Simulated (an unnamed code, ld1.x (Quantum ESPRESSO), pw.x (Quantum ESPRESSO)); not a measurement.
## Equation-of-state test of one TM potential (osmium (Os))

```json
{
  "Element": "osmium",
  "Generator": "ld1.x (Quantum ESPRESSO) 7.5",
  "Type": "norm-conserving Troullier–Martins (Kleinman–Bylander form)",
  "Functional": "PBE",
  "Relativity": "scalar-relativistic",
  "Frozen core": "[Xe] 4f14",
  "Valence charge": "8",
  "Reference configuration": "5d6 6s0.5 6p0 (charge +1.5)",
  "Partial waves": "6s (bound): rc 1.95 bohr; 6p (bound, empty): rc 3.20 bohr; 5d (bound): rc 2.60 bohr; 5f channel at 0.05 Ry: rc 2.95 bohr",
  "Local potential": "all-electron potential smoothed inside 2.55 bohr (lloc = -2)",
  "Core correction": "a·sin(br)/r model core inside 1.10 bohr"
}
```

Atomic tests: cutoffs needed: 30 Ry and 40 Ry (the cutoffs (Ry, on a coarse ladder) from which the occupation-weighted sum of valence levels, in a spherical-Bessel basis at the reference potential, stays within 10 and 1 mRy of its value at 400 Ry); ghost test: no extra level below or beside the all-electron valence levels (s, p, d, f tested) (spherical-Bessel basis up to 400 Ry, 20 bohr box); largest excitation error: -99 meV (all-electron minus pseudo) for 5d5 6s2 6p1, out of 7 test configurations.

Crystal test: bcc Os in pw.x 7.5, no spin, 15³ k-points, Fermi–Dirac smearing 0.01 Ry, cutoffs 50/200 Ry. The reference is all-electron LAPW (unnamed code) with the same functional, mesh and smearing; V0 and B0 come from Birch–Murnaghan fits to the pressures at five volumes. Errors are pseudo minus all-electron; Δ is the rms difference of the E(V) curves that follow from these fits, minima aligned, over ±6 % about the mean V0. Mesh and smearing are coarse, so the numbers serve the comparison and aren't converged zero-temperature values; the lattice is a test structure that the element need not adopt.

```csv
V (Å³/atom),P all-electron (GPa),P pseudo (GPa)
14.054,20.14,16.32
14.424,9.33,5.99
14.794,-0.02,-3.09
15.164,-8.10,-10.82
15.534,-15.08,-17.52
```

All-electron: a0 = 3.093 Å (V0 = 14.79 Å³/atom), B0 = 347.4 GPa.

Pseudopotential: mean pressure error (GPa): -3.08; a0 (Å): 3.084; a0 error (%): -0.30; B0 error (%): +0.3; Δ (meV/atom): 10.0. The largest radius (3.20 bohr) exceeds half the bond length (2.53 bohr), so the spheres overlap, which is one possible source of error among others.

Question: At the middle volume, how do free energy and pressure move when the wave cutoff is lowered (ecutrho kept at four times it)?

Answer:

```tsv
cutoff (Ry)	shift of F (meV/atom)	shift of P (GPa)
22	+1602.4	-84.74
30	+69.1	-6.87
40	+13.5	+0.02
```

Input at the middle volume:

```
&control
  calculation='scf', prefix='x', pseudo_dir='./', outdir='./tmp', tstress=.true., disk_io='none'
/
&system
  ibrav=0, nat=1, ntyp=1, ecutwfc=50, ecutrho=200, nbnd=11,
  occupations='smearing', smearing='fd', degauss=0.01
/
&electrons
  conv_thr=1e-09, mixing_beta=0.4, electron_maxstep=70
/
ATOMIC_SPECIES
Os 1.0 Os.UPF
CELL_PARAMETERS angstrom
  -1.54647133 1.54647133 1.54647133
  1.54647133 -1.54647133 1.54647133
  1.54647133 1.54647133 -1.54647133
ATOMIC_POSITIONS crystal
Os 0.0000 0.0000 0.0000
K_POINTS automatic
15 15 15 0 0 0
```

```bash
pw.x < Os.scf.in > Os.scf.out
```

Lines of the output:

```
Message from routine setup:
     using ibrav=0 with symmetry is DISCOURAGED, use correct ibrav instead
     lattice parameter (alat)  =       5.0618  a.u.
     unit-cell volume          =      99.8349 (a.u.)^3
     number of electrons       =         8.00
     number of Kohn-Sham states=           11
     kinetic-energy cutoff     =      50.0000  Ry
     charge density cutoff     =     200.0000  Ry
     scf convergence threshold =      1.0E-09
     Exchange-correlation= PBE
     number of k points=   120  Fermi-Dirac smearing, width (Ry)=  0.0100
     iteration #  1     ecut=    50.00 Ry     beta= 0.40
     total energy              =     -54.02376611 Ry
     estimated scf accuracy    <       0.82232492 Ry
     iteration #  2     ecut=    50.00 Ry     beta= 0.40
     total energy              =     -54.02361078 Ry
     estimated scf accuracy    <       0.09699628 Ry
     iteration #  3     ecut=    50.00 Ry     beta= 0.40
     total energy              =     -54.04372011 Ry
     estimated scf accuracy    <       0.00056214 Ry
     iteration #  4     ecut=    50.00 Ry     beta= 0.40
     total energy              =     -54.04384297 Ry
     estimated scf accuracy    <       0.00062543 Ry
     iteration #  5     ecut=    50.00 Ry     beta= 0.40
     total energy              =     -54.04396386 Ry
     estimated scf accuracy    <       0.00000158 Ry
     iteration #  6     ecut=    50.00 Ry     beta= 0.40
     total energy              =     -54.04396360 Ry
     estimated scf accuracy    <       0.00000124 Ry
     iteration #  7     ecut=    50.00 Ry     beta= 0.40
     total energy              =     -54.04396389 Ry
     estimated scf accuracy    <       0.00000003 Ry
     iteration #  8     ecut=    50.00 Ry     beta= 0.40
     total energy              =     -54.04396388 Ry
     estimated scf accuracy    <       0.00000001 Ry
     iteration #  9     ecut=    50.00 Ry     beta= 0.40
     total energy              =     -54.04396388 Ry
     estimated scf accuracy    <          1.4E-09 Ry
     iteration # 10     ecut=    50.00 Ry     beta= 0.40
     total energy              =     -54.04396388 Ry
     estimated scf accuracy    <          1.4E-09 Ry
     iteration # 11     ecut=    50.00 Ry     beta= 0.40
     the Fermi energy is    18.2753 ev
!    total energy              =     -54.04396388 Ry
     estimated scf accuracy    <          5.0E-10 Ry
     smearing contrib. (-TS)   =      -0.00640737 Ry
     The total energy is F=E-TS. E is the sum of the following terms:
     one-electron contribution =      16.83791775 Ry
     hartree contribution      =       0.99506139 Ry
     xc contribution           =     -32.02137717 Ry
     ewald contribution        =     -39.84915848 Ry
     convergence has been achieved in  11 iterations
          total   stress  (Ry/bohr**3)                   (kbar)     P=      -30.89
     Message from routine punch:
     Nothing written, as per user request (disk_io='none')
```

The run at the middle volume (120 k-points, 11 iterations) took about 9.3 s on one core of a shared host (Neoverse-V2, 96 threads, 742 GiB, load 17).
